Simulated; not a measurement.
# TePt under changes of volume

One of the cells (34.171 Å³/atom); the others are scaled copies at fixed shape and fractional positions:

```
Pt Te
1.0
     0.00000    3.24504    3.24504
     3.24504    0.00000    3.24504
     3.24504    3.24504    0.00000
Pt Te
1 1
Direct
  0.00000 0.00000 0.00000
  0.25000 0.25000 0.25000
```

Measurements of this composition are mostly on another form, of space group No. 166.

* Program: an electronic-structure code
* Functional: PBE
* Potentials or basis: built-in PAW
* Cutoff: 420 eV (not typed: the program's choice for these potentials)
* k mesh: 7 × 7 × 7
* Occupations: fermi-dirac, width 0.05 eV
* Spin: no spin polarisation

```csv
volume (Å³/atom),energy over the lowest point (meV/atom),pressure (GPa)
32.121,0.00,-8.8
32.804,?,?
33.488,81.10,-10.0
34.171,125.10,-10.5
34.855,170.85,-10.9
35.538,218.04,-11.2
36.222,266.37,-11.4
```

What does the run at 32.804 Å³/atom give?

Energy over the lowest point 39.26 meV/atom; pressure -9.5 GPa.

Worked out: A Birch-Murnaghan fit of order 3 (a polynomial in V^(-2/3)) to the other rows has no minimum within the range. It gives 39.22 meV/atom at 32.804 Å³/atom, against the run's 39.26, and -dE/dV = -9.5 GPa, against -9.5.

Energies are extrapolated to zero smearing.

Run times: 7 timed runs behind this (PBE single point; inputs of 2 atoms) took 1.5 to 2.2 s of wall time each (median 1.6 s), on one thread of Intel Xeon at 2.3 GHz. Launch command: `dft run input.yaml --threads 1 --pin off --max-ram 3584MiB --backend cpu --events-out ev --progress --plain --runs-dir out`. The hosts were shared, and the program was a development build.
